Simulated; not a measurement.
One element of this relaxed crystal is hidden as X:

```
cell (Å)
  2.085 1.204 7.978
  -2.085 1.204 7.978
  0.000 -2.407 7.978
  X 0.0000 0.0000 0.0000
  Lu 0.5000 0.5000 0.5000
  Se 0.2308 0.2308 0.2308
  Se 0.7692 0.7692 0.7692
```

All-electron LAPW under PBE, scalar-relativistic and without spin polarisation, finds it within 0.01 GPa of zero pressure, with a formation energy of -1.68 eV/atom from the elements, a gap of 1.99 eV. The structure needn't be the ground state.

Task: Which element is X?

Result: Rb, which makes the crystal RbLuSe₂. Neighbours weren't tried against these numbers.

Of two timed runs behind this (inputs of 4 atoms), the shorter needed 6.9 s of wall time and the longer 74 s, on 2 threads of Arm Neoverse V2. The hosts were shared, so the times are rough. The program was a development build.
